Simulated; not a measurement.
In3GaN4 (ordering on zincblende): the band gap by level of theory

All numbers come from an electronic-structure code. The calculation is non-magnetic, and the structure need not be a phase that has been made.

The cell is In3GaN4, ordered on the zincblende lattice (P-43m) with 8 atoms a cell; cell and atoms were relaxed with r2SCAN. It is cubic, P-43m (No. 215); conventional cell a = 4.871 Å, 14.45 Å³ an atom. Ga is surrounded by 4 N at 1.98 Å; N is surrounded by 1 Ga at 1.98 Å and 3 In at 2.16 Å; In is surrounded by 4 N at 2.16 Å.

```cif
data_structure
_symmetry_space_group_name_H-M 'P 1'
_symmetry_Int_Tables_number 1
_cell_length_a 4.8710
_cell_length_b 4.8710
_cell_length_c 4.8710
_cell_angle_alpha 90.000
_cell_angle_beta 90.000
_cell_angle_gamma 90.000
_cell_volume 115.57
loop_
_atom_site_label
_atom_site_type_symbol
_atom_site_fract_x
_atom_site_fract_y
_atom_site_fract_z
_atom_site_occupancy
Ga1 Ga 0.00000 0.00000 0.00000 1
N1 N 0.23429 0.23429 0.23429 1
In1 In 0.50000 0.50000 0.00000 1
N2 N 0.76571 0.76571 0.23429 1
In2 In 0.50000 0.00000 0.50000 1
N3 N 0.76571 0.23429 0.76571 1
In3 In 0.00000 0.50000 0.50000 1
N4 N 0.23429 0.76571 0.76571 1
```

Relaxed lattice by functional, symmetry kept:
```
functional  k mesh  a (Å)  volume (Å³/atom)
       PBE   6×6×6  4.922             14.90
    r2SCAN   6×6×6  4.871             14.45
```

Gaps on the r2SCAN cell, each the least over its mesh and the special points:

| level | k mesh | gap (eV) | kind | edges | least direct gap (eV) |
| --- | --- | --- | --- | --- | --- |
| PBE | 6×6×6 | 0 | – | – | – |
| PBE+SOC | 6×6×6 | 0 | – | – | – |
| r2SCAN | 6×6×6 | 0.28 | direct | Γ | 0.28 |
| HSE06 | 4×4×4 | 0.95 | direct | Γ | 0.95 |

All runs use a smearing of 0.02 eV.
Wave cutoffs: 420 eV, 500 eV (r2SCAN).

HSE06 gives a direct gap of 0.95 eV at Γ. PBE+SOC gives a gap of zero: filled and empty bands touch at Γ. With so small a gap spin-orbit coupling can invert the bands, which the size of the gap doesn't show: the edges may have crossed and parted again.

The levels disagree on the kind of gap: direct with r2SCAN, HSE06; zero gap with PBE, PBE+SOC.

Only the levels marked +SOC include spin-orbit coupling.

The meshes of the hybrids are coarse, so their gaps aren't converged to the digits shown.

Timing: 6 timed runs behind this (inputs of 8 atoms) took 7.2 to 44 s of wall time each (median 19 s), on 2 threads of AMD EPYC 7R13 (Zen 3), plus one NVIDIA H100 GPU for 2 of the runs. Among them: r2SCAN single point, 8.9 s on 2 threads; PBE band structure, 9.4 s on 2 threads; r2SCAN relaxation, 29 s on 2 threads; PBE relaxation, 33 s on 2 threads; HSE06 single point, 44 s on one NVIDIA H100 GPU, with 2 threads. Each time covers all that its run computed. The hosts were shared, and the program was a development build.
